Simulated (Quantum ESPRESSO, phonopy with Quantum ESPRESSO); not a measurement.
# SiC (P6_3mc): a volume series of phonon spectra, part 2 of 3

Which modes of SiC drive its thermal expansion?

Quantum ESPRESSO 7.5; DFT PBE, scalar-relativistic, plane waves, GBRV ultrasoft pseudopotentials.

So far. Step 13 (Lattice dynamics at this volume, V/V0 1.015): The time given is that of the 4 pw.x runs on displaced cells behind this step.

**14. A cell at another volume, V/V0 0.985**

This step: DFT PBE, scalar-relativistic, plane waves, GBRV ultrasoft pseudopotentials (Quantum ESPRESSO 7.5).

System of this step: SiC. The structure is hexagonal, space group P6_3mc (No. 186). Conventional cell: a = 3.075 Å, b = 3.075 Å, c = 5.047 Å, α = 90.00°, β = 90.00°, γ = 120.00°. Nearest to Si lie 4 C at 1.88 to 1.90 Å. Nearest to C lie 4 Si at 1.88 to 1.90 Å. Farther neighbours are not listed.

File relax.in:

```
&CONTROL
  calculation   = 'vc-relax'
  prefix        = 'x'
  outdir        = './tmp'
  pseudo_dir    = './pseudo'
  tprnfor       = .true.
  tstress       = .true.
  forc_conv_thr = 2.0d-05
  etot_conv_thr = 1.0d-07
  nstep         = 40
/
&SYSTEM
  ibrav       = 0
  nat         = 4
  ntyp        = 2
  ecutwfc     = 45.0
  ecutrho     = 270.0
  occupations = 'fixed'
  nbnd        = 10
/
&ELECTRONS
  conv_thr         = 1.0d-11
  mixing_beta      = 0.7
  electron_maxstep = 100
/
&IONS
/
&CELL
  press_conv_thr = 0.1
  cell_dofree    = 'shape'
/
ATOMIC_SPECIES
 Si     28.0850  Si.upf
 C      12.0110  C.upf
CELL_PARAMETERS angstrom
     3.075266947    0.000000000    0.000000000
    -1.537633474    2.663259300    0.000000000
     0.000000000    0.000000000    5.046882098
ATOMIC_POSITIONS crystal
 Si     0.333333333   0.666666667   0.004583523
 Si     0.666666667   0.333333333   0.504583523
 C      0.333333333   0.666666667   0.380416477
 C      0.666666667   0.333333333   0.880416477
K_POINTS automatic
 12 12 6 0 0 0
```

Run with:

```
$ OMP_NUM_THREADS=1 mpirun -n 8 pw.x -nk 8 -in relax.in > relax.out
```

Elapsed: 11 s, on 8 MPI ranks of Arm Neoverse V2, shared host.

Little changed from the start: no atom moved by 0.005 Å and no cell edge by 0.1 %.

After the last step pw.x solved the final cell once more on a basis chosen for it, which moves the energy without moving the atoms.

**15. Ground state at this cell, V/V0 0.985**

File scf.in:

```
&CONTROL
  calculation = 'scf'
  prefix      = 'x'
  outdir      = './tmp'
  pseudo_dir  = './pseudo'
  tprnfor     = .true.
  tstress     = .true.
/
&SYSTEM
  ibrav       = 0
  nat         = 4
  ntyp        = 2
  ecutwfc     = 45.0
  ecutrho     = 270.0
  occupations = 'fixed'
  nbnd        = 10
/
&ELECTRONS
  conv_thr         = 1.0d-12
  mixing_beta      = 0.7
  electron_maxstep = 100
/
ATOMIC_SPECIES
 Si     28.0850  Si.upf
 C      12.0110  C.upf
CELL_PARAMETERS angstrom
     3.075390675    0.000000000    0.000000000
    -1.537695338    2.663366451    0.000000000
     0.000000000    0.000000000    5.046476018
ATOMIC_POSITIONS crystal
 Si     0.333333333   0.666666667   0.004591850
 Si     0.666666667   0.333333333   0.504591850
 C      0.333333333   0.666666667   0.380408150
 C      0.666666667   0.333333333   0.880408150
K_POINTS automatic
 12 12 6 0 0 0
```

Run with:

```
$ OMP_NUM_THREADS=1 mpirun -n 8 pw.x -nk 8 -in scf.in > scf.out
```

It took 4.3 s on 8 MPI ranks; 34 s of CPU time.

The run ends at a pressure of 3.33 GPa.

**16. Born charges and dielectric tensor**

File ph.in:

```
phonons
&INPUTPH
  prefix = 'x'
  outdir = './tmp'
  fildyn = 'x.dyn'
  tr2_ph = 1.0d-18
  epsil  = .true.
/
0.000000000 0.000000000 0.000000000
```

scf.in is that of step 15.

Run with:

```
$ OMP_NUM_THREADS=1 mpirun -n 8 ph.x -nk 8 -in ph.in > ph.out
```

Run time: 91 s. Hardware: 8 MPI ranks.

The Born charges sum to zero within 0.0034 e; the rest is removed before use. Acoustic frequencies in this log differ from zero by the error of the sum rule, which ph.x does not impose.

**17. A displaced supercell**

System of this step: SiC. The cell holds 32 atoms: 16 Si and 16 C. Its edges and angles: a = 6.151 Å, b = 6.151 Å, c = 10.093 Å, α = 90.0°, β = 90.0°, γ = 120.0°. It derives from SiC, repeated 2×2×2.

File disp-00001.in:

```
&CONTROL
  calculation = 'scf'
  prefix      = 'x'
  outdir      = './tmp'
  pseudo_dir  = './pseudo'
  tprnfor     = .true.
  disk_io     = 'none'
/
&SYSTEM
  ibrav       = 0
  nat         = 32
  ntyp        = 2
  ecutwfc     = 45.0
  ecutrho     = 270.0
  occupations = 'fixed'
  nbnd        = 66
/
&ELECTRONS
  conv_thr         = 1.0d-11
  mixing_beta      = 0.7
  electron_maxstep = 100
/
ATOMIC_SPECIES
 Si     28.0850  Si.upf
 C      12.0110  C.upf
CELL_PARAMETERS angstrom
     6.150781350    0.000000000    0.000000000
    -3.075390675    5.326732902    0.000000000
     0.000000000    0.000000000   10.092952036
ATOMIC_POSITIONS crystal
 Si     0.168358790   0.333333333   0.003988049
 Si     0.666666667   0.333333333   0.002295925
 Si     0.166666667   0.833333333   0.002295925
 Si     0.666666667   0.833333333   0.002295925
 Si     0.166666667   0.333333333   0.502295925
 Si     0.666666667   0.333333333   0.502295925
 Si     0.166666667   0.833333333   0.502295925
 Si     0.666666667   0.833333333   0.502295925
[... 20 atom lines left out ...]
 C      0.333333333   0.166666667   0.940204075
 C      0.833333333   0.166666667   0.940204075
 C      0.333333333   0.666666667   0.940204075
 C      0.833333333   0.666666667   0.940204075
K_POINTS automatic
 4 4 2 0 0 0
```

Run with:

```
$ OMP_NUM_THREADS=1 mpirun -n 2 pw.x -nk 2 -in disp-00001.in > disp-00001.out
```

Elapsed: 7.5 min, on 2 MPI ranks.

**18. Lattice dynamics at this volume, V/V0 0.985**

This step: DFT PBE, scalar-relativistic, plane waves, GBRV ultrasoft pseudopotentials (phonopy with Quantum ESPRESSO 4.10.0 / 7.5).

Wall time 7.5 min (8 threads).

Phonopy, LO-TO term from ph.x's tensors. The phonon branches at the labelled points (cm⁻¹):

```
    point  branch 1  branch 2  branch 3  branch 4  branch 9  branch 10  branch 11  branch 12
        Γ        -1         0         1       256       764        793        832        962
  halfway       176       210       314       340       770        783        825        924
        M       257       339       359       433       770        780        840        852
  halfway       327       352       399       433       788        789        831        838
        K       384       384       411       476       808        811        814        814
  halfway       229       238       352       369       770        787        824        908
        Γ        -2         0         2       256       764        793        832        962
  halfway       108       108       212       242       788        788        859        941
        A       193       193       193       193       775        775        906        906
  halfway       264       264       308       308       776        776        877        877
        L       320       320       321       321       782        782        827        827
  halfway       295       295       400       400       779        779        815        815
        H       288       288       468       468       786        786        799        799
  halfway       297       297       314       314       776        776        866        866
        A       193       193       193       193       775        775        906        906
jump to L       320       320       321       321       782        782        827        827
  halfway       279       321       350       377       768        782        833        843
        M       257       339       359       433       770        780        840        852
jump to H       288       288       468       468       786        786        799        799
  halfway       330       330       433       479       803        804        804        806
        K       384       384       411       476       808        811        814        814
```

No mode is imaginary beyond numerical noise along the path. The highest zone-centre mode (no LO–TO term) moved by +1.8 % for a volume change of -1.5 %.

The time given is that of the 4 pw.x runs on displaced cells behind this step.

**19. A cell at another volume, V/V0 1.03**

This step: DFT PBE, scalar-relativistic, plane waves, GBRV ultrasoft pseudopotentials (Quantum ESPRESSO 7.5).

System of this step: SiC. Symmetry: P6_3mc, No. 186, hexagonal system. The conventional cell has a = 3.121 Å, b = 3.121 Å, c = 5.123 Å, α = 90.00°, β = 90.00°, γ = 120.00°. Nearest to Si lie 4 C at 1.91 to 1.93 Å. Nearest to C lie 4 Si at 1.91 to 1.93 Å. Farther neighbours are not listed.

Changes to relax.in since step 14:

```diff
@@ -35,5 +35,5 @@
 CELL_PARAMETERS angstrom
-     3.075266947    0.000000000    0.000000000
-    -1.537633474    2.663259300    0.000000000
-     0.000000000    0.000000000    5.046882098
+     3.121402821    0.000000000    0.000000000
+    -1.560701410    2.703214138    0.000000000
+     0.000000000    0.000000000    5.122596604
 ATOMIC_POSITIONS crystal
```

Run with:

```
$ OMP_NUM_THREADS=1 mpirun -n 8 pw.x -nk 8 -in relax.in > relax.out
```

Wall time 11 s (8 MPI ranks).

Little changed from the start: no atom moved by 0.005 Å and no cell edge by 0.1 %.

After the last step pw.x solved the final cell once more on a basis chosen for it, which moves the energy without moving the atoms.

**20. Ground state at this cell, V/V0 1.03**

File scf.in:

```
&CONTROL
  calculation = 'scf'
  prefix      = 'x'
  outdir      = './tmp'
  pseudo_dir  = './pseudo'
  tprnfor     = .true.
  tstress     = .true.
/
&SYSTEM
  ibrav       = 0
  nat         = 4
  ntyp        = 2
  ecutwfc     = 45.0
  ecutrho     = 270.0
  occupations = 'fixed'
  nbnd        = 10
/
&ELECTRONS
  conv_thr         = 1.0d-12
  mixing_beta      = 0.7
  electron_maxstep = 100
/
ATOMIC_SPECIES
 Si     28.0850  Si.upf
 C      12.0110  C.upf
CELL_PARAMETERS angstrom
     3.121144913    0.000000000    0.000000000
    -1.560572456    2.702990783    0.000000000
     0.000000000    0.000000000    5.123443223
ATOMIC_POSITIONS crystal
 Si     0.333333333   0.666666667   0.004560548
 Si     0.666666667   0.333333333   0.504560548
 C      0.333333333   0.666666667   0.380439452
 C      0.666666667   0.333333333   0.880439452
K_POINTS automatic
 12 12 6 0 0 0
```

Run with:

```
$ OMP_NUM_THREADS=1 mpirun -n 8 pw.x -nk 8 -in scf.in > scf.out
```

Elapsed: 4.5 s, on 8 MPI ranks; 35 s of CPU time.

The run ends at a pressure of -5.95 GPa.

**21. Born charges and dielectric tensor**

ph.in is that of step 16.

scf.in is that of step 20.

Run with:

```
$ OMP_NUM_THREADS=1 mpirun -n 8 ph.x -nk 8 -in ph.in > ph.out
```

Run time: 90 s. Hardware: 8 MPI ranks; 12 min of CPU time.

ε∞:

```
7.02 0.00 0.00
0.00 7.02 0.00
0.00 0.00 7.39
```

The Born charges sum to zero within 0.0034 e; the rest is removed before use. Acoustic frequencies in this log differ from zero by the error of the sum rule, which ph.x does not impose.

**22. A displaced supercell**

System of this step: SiC. The cell holds 32 atoms: 16 Si and 16 C. Cell: a = 6.242 Å, b = 6.242 Å, c = 10.247 Å, α = 90.0°, β = 90.0°, γ = 120.0°. It derives from SiC, repeated 2×2×2.

File disp-00001.in:

```
&CONTROL
  calculation = 'scf'
  prefix      = 'x'
  outdir      = './tmp'
  pseudo_dir  = './pseudo'
  tprnfor     = .true.
  disk_io     = 'none'
/
&SYSTEM
  ibrav       = 0
  nat         = 32
  ntyp        = 2
  ecutwfc     = 45.0
  ecutrho     = 270.0
  occupations = 'fixed'
  nbnd        = 66
/
&ELECTRONS
  conv_thr         = 1.0d-11
  mixing_beta      = 0.7
  electron_maxstep = 100
/
ATOMIC_SPECIES
 Si     28.0850  Si.upf
 C      12.0110  C.upf
CELL_PARAMETERS angstrom
     6.242289825    0.000000000    0.000000000
    -3.121144912    5.405981567    0.000000000
     0.000000000    0.000000000   10.246886446
ATOMIC_POSITIONS crystal
 Si     0.168333537   0.333333333   0.003947144
 Si     0.666666667   0.333333333   0.002280274
 Si     0.166666667   0.833333333   0.002280274
 Si     0.666666667   0.833333333   0.002280274
 Si     0.166666667   0.333333333   0.502280274
 Si     0.666666667   0.333333333   0.502280274
 Si     0.166666667   0.833333333   0.502280274
 Si     0.666666667   0.833333333   0.502280274
[... 20 atom lines left out ...]
 C      0.333333333   0.166666667   0.940219726
 C      0.833333333   0.166666667   0.940219726
 C      0.333333333   0.666666667   0.940219726
 C      0.833333333   0.666666667   0.940219726
K_POINTS automatic
 4 4 2 0 0 0
```

Run with:

```
$ OMP_NUM_THREADS=1 mpirun -n 2 pw.x -nk 2 -in disp-00001.in > disp-00001.out
```

Elapsed: 9 min, on 2 MPI ranks; 18 min of CPU time.

**23. Lattice dynamics at this volume, V/V0 1.03**

This step: DFT PBE, scalar-relativistic, plane waves, GBRV ultrasoft pseudopotentials (phonopy with Quantum ESPRESSO 4.10.0 / 7.5).

It took 9.4 min on 8 threads.

Phonopy, LO-TO term from ph.x's tensors. The phonon branches at the labelled points (cm⁻¹):

```
    point  branch 1  branch 2  branch 3  branch 4  branch 9  branch 10  branch 11  branch 12
        Γ        -1         0         1       257       726        754        790        916
  halfway       176       206       314       326       730        742        778        880
        M       258       333       357       423       726        737        796        808
  halfway       324       346       394       423       741        744        786        793
        K       377       377       408       466       758        763        769        769
  halfway       226       234       346       356       727        745        777        865
        Γ        -2         0         2       257       726        754        790        916
  halfway       108       108       202       242       748        748        817        896
        A       193       193       193       193       734        734        863        863
  halfway       262       262       302       302       733        733        834        834
        L       318       318       319       319       739        739        784        784
  halfway       294       294       394       394       734        734        771        771
        H       288       288       459       459       744        744        751        751
  halfway       292       292       309       309       732        732        824        824
        A       193       193       193       193       734        734        863        863
jump to L       318       318       319       319       739        739        784        784
  halfway       279       318       348       369       723        739        788        799
        M       258       333       357       423       726        737        796        808
jump to H       288       288       459       460       744        744        751        751
  halfway       326       326       428       468       754        758        760        760
        K       377       377       408       466       758        763        769        769
```

No mode is imaginary beyond numerical noise along the path. The highest zone-centre mode (no LO–TO term) moved by -3.3 % for a volume change of +3.0 %.

The time given is that of the 4 pw.x runs on displaced cells behind this step.

**24. Relaxing at fixed volume, V/V0 0.97**

Each volume of the series is relaxed in shape and positions, since modes respond to internal strain as well.

This step: DFT PBE, scalar-relativistic, plane waves, GBRV ultrasoft pseudopotentials (Quantum ESPRESSO 7.5).

System of this step: SiC. Symmetry: P6_3mc, No. 186, hexagonal system. The conventional cell has a = 3.060 Å, b = 3.060 Å, c = 5.021 Å, α = 90.00°, β = 90.00°, γ = 120.00°. Nearest to Si lie 4 C at 1.87 to 1.89 Å. Nearest to C lie 4 Si at 1.87 to 1.89 Å. Farther neighbours are not listed.

Changes to relax.in since step 19:

```diff
@@ -35,5 +35,5 @@
 CELL_PARAMETERS angstrom
-     3.121402821    0.000000000    0.000000000
-    -1.560701410    2.703214138    0.000000000
-     0.000000000    0.000000000    5.122596604
+     3.059576537    0.000000000    0.000000000
+    -1.529788268    2.649671005    0.000000000
+     0.000000000    0.000000000    5.021132252
 ATOMIC_POSITIONS crystal
```

Run with:

```
$ OMP_NUM_THREADS=1 mpirun -n 8 pw.x -nk 8 -in relax.in > relax.out
```

It took 12 s on 8 MPI ranks; 94 s of CPU time.

Little changed from the start: no atom moved by 0.005 Å and no cell edge by 0.1 %.

After the last step pw.x solved the final cell once more on a basis chosen for it, which moves the energy without moving the atoms.

**25. Ground state at this cell, V/V0 0.97**

File scf.in:

```
&CONTROL
  calculation = 'scf'
  prefix      = 'x'
  outdir      = './tmp'
  pseudo_dir  = './pseudo'
  tprnfor     = .true.
  tstress     = .true.
/
&SYSTEM
  ibrav       = 0
  nat         = 4
  ntyp        = 2
  ecutwfc     = 45.0
  ecutrho     = 270.0
  occupations = 'fixed'
  nbnd        = 10
/
&ELECTRONS
  conv_thr         = 1.0d-12
  mixing_beta      = 0.7
  electron_maxstep = 100
/
ATOMIC_SPECIES
 Si     28.0850  Si.upf
 C      12.0110  C.upf
CELL_PARAMETERS angstrom
     3.059823956    0.000000000    0.000000000
    -1.529911978    2.649885278    0.000000000
     0.000000000    0.000000000    5.020320259
ATOMIC_POSITIONS crystal
 Si     0.333333333   0.666666667   0.004598632
 Si     0.666666667   0.333333333   0.504598632
 C      0.333333333   0.666666667   0.380401368
 C      0.666666667   0.333333333   0.880401368
K_POINTS automatic
 12 12 6 0 0 0
```

Run with:

```
$ OMP_NUM_THREADS=1 mpirun -n 8 pw.x -nk 8 -in scf.in > scf.out
```

Wall time 4.4 s (8 MPI ranks); 34 s of CPU time.

The run ends at a pressure of 6.91 GPa.

**26. Zone-centre response**

ph.in is that of step 21.

scf.in is that of step 25.

Run with:

```
$ OMP_NUM_THREADS=1 mpirun -n 8 ph.x -nk 8 -in ph.in > ph.out
```

The job ended after 92 s (8 MPI ranks; 12 min of CPU time).

ε∞:

```
6.86 0.00 0.00
0.00 6.86 0.00
0.00 0.00 7.22
```

The Born charges sum to zero within 0.0035 e; the rest is removed before use. Acoustic frequencies in this log differ from zero by the error of the sum rule, which ph.x does not impose.

**27. Forces on a displaced cell**

System of this step: SiC. The cell holds 32 atoms: 16 Si and 16 C. Cell: a = 6.120 Å, b = 6.120 Å, c = 10.041 Å, α = 90.0°, β = 90.0°, γ = 120.0°. It derives from SiC, repeated 2×2×2.

File disp-00001.in:

```
&CONTROL
  calculation = 'scf'
  prefix      = 'x'
  outdir      = './tmp'
  pseudo_dir  = './pseudo'
  tprnfor     = .true.
  disk_io     = 'none'
/
&SYSTEM
  ibrav       = 0
  nat         = 32
  ntyp        = 2
  ecutwfc     = 45.0
  ecutrho     = 270.0
  occupations = 'fixed'
  nbnd        = 66
/
&ELECTRONS
  conv_thr         = 1.0d-11
  mixing_beta      = 0.7
  electron_maxstep = 100
/
ATOMIC_SPECIES
 Si     28.0850  Si.upf
 C      12.0110  C.upf
CELL_PARAMETERS angstrom
     6.119647913    0.000000000    0.000000000
    -3.059823956    5.299770555    0.000000000
     0.000000000    0.000000000   10.040640518
ATOMIC_POSITIONS crystal
 Si     0.168367550   0.333333333   0.004000200
 Si     0.666666667   0.333333333   0.002299316
 Si     0.166666667   0.833333333   0.002299316
 Si     0.666666667   0.833333333   0.002299316
 Si     0.166666667   0.333333333   0.502299316
 Si     0.666666667   0.333333333   0.502299316
 Si     0.166666667   0.833333333   0.502299316
 Si     0.666666667   0.833333333   0.502299316
[... 20 atom lines left out ...]
 C      0.333333333   0.166666667   0.940200684
 C      0.833333333   0.166666667   0.940200684
 C      0.333333333   0.666666667   0.940200684
 C      0.833333333   0.666666667   0.940200684
K_POINTS automatic
 4 4 2 0 0 0
```

Run with:

```
$ OMP_NUM_THREADS=1 mpirun -n 2 pw.x -nk 2 -in disp-00001.in > disp-00001.out
```

Wall time 7.8 min (2 MPI ranks); 16 min of CPU time.

**28. Phonons, V/V0 0.97**

This step: DFT PBE, scalar-relativistic, plane waves, GBRV ultrasoft pseudopotentials (phonopy with Quantum ESPRESSO 4.10.0 / 7.5).

It took 7.8 min on 8 threads; 62 min of CPU time.

Phonopy, LO-TO term from ph.x's tensors. The phonon branches at the labelled points (cm⁻¹):

```
    point  branch 1  branch 2  branch 3  branch 4  branch 9  branch 10  branch 11  branch 12
        Γ        -1         0         1       256       778        807        846        978
  halfway       176       211       314       345       785        798        841        940
        M       256       341       359       436       786        796        856        867
  halfway       328       354       400       436       805        805        847        854
        K       386       386       412       480       825        828        830        830
  halfway       230       240       353       374       786        802        841        924
        Γ        -2         0         2       256       778        807        846        978
  halfway       108       108       216       241       802        802        874        956
        A       193       193       193       193       790        790        922        922
  halfway       264       264       310       310       792        792        892        892
        L       320       320       321       321       797        797        842        842
  halfway       295       295       402       402       795        795        831        831
        H       288       288       470       470       801        801        816        816
  halfway       298       298       315       315       792        792        881        881
        A       193       193       193       193       790        790        922        922
jump to L       320       320       321       321       797        797        842        842
  halfway       279       321       350       379       784        797        848        858
        M       256       341       359       436       786        796        856        867
jump to H       288       288       470       471       801        801        816        816
  halfway       330       330       435       482       820        820        820        823
        K       386       386       412       480       825        828        830        830
```

No mode is imaginary beyond numerical noise along the path. The highest zone-centre mode (no LO–TO term) moved by +3.6 % for a volume change of -3.0 %.

The time given is that of the 4 pw.x runs on displaced cells behind this step.

(Continued in part 3 of 3.)

[Logs are printed without paths, hosts, clocks, repeated set-up lines and the standing remarks that a program may print on its own settings, such as how far it seeks lower states.]

[Hosts, paths, dates, database ids (printed as entryN), source tags and the programs' standing remarks are cut or masked in the printed files.]

[A step with changed settings may run another functional than the one named; its input shows which.]

[Of the runs on displaced cells, only some may be shown.]
